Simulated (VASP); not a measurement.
Here is a VASP 6.6.1 calculation.

Contents of INCAR:

```
AGGAC = 0.0 ; ALGO = Normal
EDIFF = 1E-6 ; EDIFFG = -0.02
ENCUT = 520 ; GGA = BO
IBRION = 2 ; ISIF = 2
ISMEAR = 0 ; LASPH = True
LCHARG = False ; LREAL = False
LUSE_VDW = True ; LWAVE = False
NELM = 60 ; NSW = 60
PARAM1 = 0.1833333333 ; PARAM2 = 0.22
PREC = Accurate ; SIGMA = 0.01
```

File KPOINTS:

```
k-points
0
Gamma
  1 1 1
```

POSCAR

```
CsI
1.0
    9.0000000000      0.0000000000      0.0000000000
    0.0000000000      9.0000000000      0.0000000000
    0.0000000000      0.0000000000     13.0000000000
I Cs
1 1
Direct
    0.5014444400      0.5023333300      0.3751080000
    0.5014444400      0.5023333300      0.6301227700
```

Potentials or basis: VASP PAW PBE potentials, release 64 (I, Cs_sv).

Launch:

```bash
$ cat potpaw_PBE.64/I/POTCAR potpaw_PBE.64/Cs_sv/POTCAR > POTCAR
$ mpirun -np 1 vasp_gam > vasp.out
```

Predict the energy gained by relaxing.

0.1 meV/atom.

Estimate the gap between the frontier levels.

2.35 eV.

Step by step:
| step | energy change (eV) | largest force (eV/Å) | pressure (GPa) |
| --- | --- | --- | --- |
| 1 | 0.0000 | 0.0445 | 0.01 |
| 2 | -0.0002 | 0.0309 | 0.01 |
| 3 | -0.0003 | 0.0002 | 0.00 |

Caveat: the PAW data sets were made with another functional, which shifts forces and pressure a little; spin-orbit coupling is left out, which moves the levels of the heavy elements.

Timing: the optB88-vdW relaxation behind this (2 atoms in its input) needed 24 min of wall time on one MPI rank of Intel Xeon 6975P-C (Granite Rapids). The host was shared with other jobs, which can slow a run.
